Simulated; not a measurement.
Theory: DFT PBE, scalar-relativistic, plane waves, PAW. All cells share a 420 eV cutoff and Γ-centred k meshes spaced about 0.3 Å⁻¹ or finer (0.25 for metals, 2π included). Collinear spin where magnetic atoms keep a moment.

Temperature and zero-point effects are left out.

Two forms of Gd₃O₅ were relaxed alike.

A. (opposed, unequal moments up to 6.8 μB) Space group P4/mmm (No. 123), tetragonal, a = 3.824 Å, c = 8.532 Å. Around Gd on a site of symmetry 4/mmm lie 8 O at 2.38 Å; around Gd on a site of symmetry 4mm lie 4 O at 2.20 Å and 4 O at 3.22 Å; O on a site of symmetry 2mm has 2 Gd at 2.20 Å, 2 Gd at 2.38 Å, 5 O at 2.70–2.84 Å and 2 O at 3.43 Å; O on a site of symmetry 4/mmm has 8 Gd at 3.22 Å and 8 O at 3.43 Å.

B. (opposed, unequal moments up to 6.8 μB) Space group P-3m1 (No. 164), trigonal, a = 3.771 Å, c = 9.888 Å. Around Gd on a site of symmetry 3m lie 4 O at 2.18–2.23 Å and 3 O at 2.83 Å; Gd on a site of symmetry -3m has 6 O at 2.38 Å and 2 O at 2.62 Å; O on a site of symmetry 3m has 3 Gd at 2.23 Å, 1 O at 2.32 Å, 1 Gd at 2.62 Å and 3 O at 2.75 Å; around O on a site of symmetry -3m lie 2 O at 2.32 Å and 6 Gd at 2.83 Å; O on a second site of symmetry 3m is surrounded by 1 Gd at 2.18 Å, 3 Gd at 2.38 Å and 6 O at 2.75–2.89 Å.

Question: Which is lower in energy, and by how much?

Answer: B is lower, by 113 meV/atom. A has space group P4/mmm (No. 123), 15.6 Å³/atom and no gap on its mesh; B has space group P-3m1 (No. 164), 15.2 Å³/atom and a gap of 0.51 eV. Counting O atoms around Gd (those within 1.25 times the shortest such distance or 1.15 times the sum of covalent radii; a plus sign parts nearer from farther groups; a slash parts the counts of unlike sites), A has Gd 4/8 and B has Gd 4+3/6+2. Both come from trial cells of a structure search.

Kohn–Sham gaps at this level usually fall short of measured ones. No Hubbard U is applied to the open shell of Gd. Another magnetic order may lie lower. In such compounds a missing gap is often an artefact of a semilocal functional without U, since the open shell pins the Fermi level. Cells relaxed within their symmetry can be saddle points.

Of two of the runs behind this (PBE cell relaxation; inputs of 8 atoms), the shorter took 4.8 min of wall time and the longer 9 min, on one thread of Intel Xeon Platinum 8259CL (Skylake/Cascade Lake). Launch command: `dft run input.yaml --threads 1 --pin off --max-ram 2560MiB --backend cpu --events-out ev --progress --plain --runs-dir out`. The hosts were shared, and the program was a development build.
